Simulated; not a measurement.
Computed with DFT PBE, scalar-relativistic, plane waves, PAW. Settings: cutoff 420 eV, Γ-centred meshes spaced at most about 0.3 Å⁻¹, and about 0.25 Å⁻¹ or finer for metals (2π included), Gaussian smearing. Collinear spin in cells that started with moments and kept them past the coarse steps, no spin elsewhere.

All energies are static (0 K, no zero-point motion).

Two relaxed structures of Zr₃Si:

A. (no spin) Space group Pm-3m (No. 221), cubic, a = 4.308 Å. Around Zr lie 4 Si at 3.05 Å and 8 Zr at 3.05 Å; Si has 12 Zr at 3.05 Å.

B. (site moments Zr 0.3 μB) Space group Fm-3m (No. 225), cubic, a = 6.829 Å. Zr on a site of symmetry -43m has 4 Si at 2.96 Å, 4 Zr at 2.96 Å and 6 Zr at 3.41 Å; Zr on a site of symmetry m-3m is surrounded by 8 Zr at 2.96 Å and 6 Si at 3.41 Å; around Si lie 8 Zr at 2.96 Å and 6 Zr at 3.41 Å.

Question: Which form is favoured at zero pressure, and by what margin per atom?

Answer: A is lower, by 193 meV/atom. A has the Cu3Au (L1_2) type, space group Pm-3m (No. 221), 20.0 Å³/atom and no gap on its mesh; B has the BiF3 (D0_3) type, space group Fm-3m (No. 225), 19.9 Å³/atom and no gap. Counting Zr atoms around Si (those within 1.25 times the shortest such distance or 1.15 times the sum of covalent radii, 1.27 where that leaves under three; a plus sign parts nearer from farther groups), A has Si 12 and B has Si 8+6. Their magnetic states differ too. Both come from invented guesses.

Another magnetic order may lie lower. Cells relaxed within their symmetry can be saddle points.

The L1_2 arrangement is clearly preferred over D0_3, and since the two volumes almost coincide, overall density cannot be the reason. The difference more likely lies in how each lattice accommodates the size mismatch between Zr and Si. Both force some Zr–Zr contacts to the same length as the shortest Zr–Si contacts, which is short for Zr–Zr and long for Zr–Si. In D0_3 the squeeze on the nearest Zr pairs is stronger, at 2.96 Å against 3.05 Å, and this probably outweighs its closer Zr–Si contacts. The small Zr moments in D0_3 suggest a high density of d states at the Fermi level, itself often a sign of an unfavourable electronic structure. Spin freedom in L1_2 could only lower its energy and widen the margin, so the missing polarisation there does not threaten the order. The result ranks two simple cubic orderings but does not identify the ground state: Zr₃Si is known to adopt a tetragonal Ti₃P-type structure, which is not among the candidates.

Of two of the runs behind this (PBE cell relaxation; inputs of 4 atoms), the shorter took 70 s of wall time and the longer 3.2 min, on one thread of AMD EPYC (Zen 3). Launch command: `dft run input.yaml --threads 1 --pin off --max-ram 2560MiB --backend cpu --events-out ev --progress --plain --runs-dir out`. The hosts were shared, so the times are rough. The program was a development build.
